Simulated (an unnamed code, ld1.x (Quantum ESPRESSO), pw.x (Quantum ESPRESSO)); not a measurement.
sulfur: does the TM potential hold in the solid?

sulfur (S), norm-conserving Troullier–Martins (Kleinman–Bylander form), made with ld1.x (Quantum ESPRESSO) 7.5 (LDA (PW92), scalar-relativistic). Core [Ne], reference 3s1.5 3p4.5. Waves: 3s (bound): rc 1.40 bohr; 3p (bound): rc 1.65 bohr; 3d channel at 0.3 Ry: rc 1.45 bohr. Local part: the d channel. Core correction: Bessel-smoothed model core, default radius (core density twice the valence density).

Atomic tests: cutoffs needed: 25 Ry and 60 Ry (the cutoffs (Ry, on a coarse ladder) from which the occupation-weighted sum of valence levels, in a spherical-Bessel basis at the reference potential, stays within 10 and 1 mRy of its value at 400 Ry); ghost test: no extra level below or beside the all-electron valence levels (s, p, d, f tested) (spherical-Bessel basis up to 400 Ry, 20 bohr box); largest excitation error: +310 meV (all-electron minus pseudo) for 3s2 3p0, out of 7 test configurations.

Crystal test: sc S in pw.x 7.5, no spin, 13³ k-points, Fermi–Dirac smearing 0.01 Ry, cutoffs 75/300 Ry. The lattice is a test structure that the element need not adopt, and mesh and smearing are coarse.

pw.x input:

```
&control
  calculation='scf', prefix='x', pseudo_dir='./', outdir='./tmp', tstress=.true., disk_io='low'
/
&system
  ibrav=0, nat=1, ntyp=1, ecutwfc=75, ecutrho=300, nbnd=10,
  occupations='smearing', smearing='fd', degauss=0.01
/
&electrons
  conv_thr=1e-09, mixing_beta=0.4, electron_maxstep=70
/
ATOMIC_SPECIES
S 1.0 S.UPF
CELL_PARAMETERS angstrom
  2.53823880 0.00000000 0.00000000
  0.00000000 2.53823880 0.00000000
  0.00000000 0.00000000 2.53823880
ATOMIC_POSITIONS crystal
S 0.0000 0.0000 0.0000
K_POINTS automatic
13 13 13 0 0 0
```

```bash
pw.x < S.scf.in > S.scf.out
```

Question: How does the run end?

Answer: It converges; the pressure is -1.56 GPa against -0.81 GPa from all-electron LAPW.  The log shows:

```
Message from routine setup:
     using ibrav=0 with symmetry is DISCOURAGED, use correct ibrav instead
     lattice parameter (alat)  =       4.7966  a.u.
     unit-cell volume          =     110.3555 (a.u.)^3
     number of electrons       =         6.00
     number of Kohn-Sham states=           10
     kinetic-energy cutoff     =      75.0000  Ry
     charge density cutoff     =     300.0000  Ry
     scf convergence threshold =      1.0E-09
     Exchange-correlation= PW
     number of k points=    84  Fermi-Dirac smearing, width (Ry)=  0.0100
     iteration #  1     ecut=    75.00 Ry     beta= 0.40
     total energy              =     -30.79814749 Ry
     estimated scf accuracy    <       0.00355314 Ry
     iteration #  2     ecut=    75.00 Ry     beta= 0.40
     total energy              =     -30.79796257 Ry
     estimated scf accuracy    <       0.00093704 Ry
     iteration #  3     ecut=    75.00 Ry     beta= 0.40
     total energy              =     -30.79802211 Ry
     estimated scf accuracy    <       0.00002721 Ry
     iteration #  4     ecut=    75.00 Ry     beta= 0.40
     total energy              =     -30.79802538 Ry
     estimated scf accuracy    <       0.00000022 Ry
     iteration #  5     ecut=    75.00 Ry     beta= 0.40
     total energy              =     -30.79802552 Ry
     estimated scf accuracy    <       0.00000001 Ry
     iteration #  6     ecut=    75.00 Ry     beta= 0.40
     the Fermi energy is     9.0775 ev
!    total energy              =     -30.79802553 Ry
     estimated scf accuracy    <          7.0E-11 Ry
     smearing contrib. (-TS)   =      -0.00207057 Ry
     The total energy is F=E-TS. E is the sum of the following terms:
     one-electron contribution =       4.32515800 Ry
     hartree contribution      =       1.35596057 Ry
     xc contribution           =     -15.18215282 Ry
     ewald contribution        =     -21.29492071 Ry
     convergence has been achieved in   6 iterations
          total   stress  (Ry/bohr**3)                   (kbar)     P=      -15.65
```

Time and hardware: one of the runs behind this took 2.4 s on one thread of Arm Neoverse N1. The machine was shared, so the time is rough.
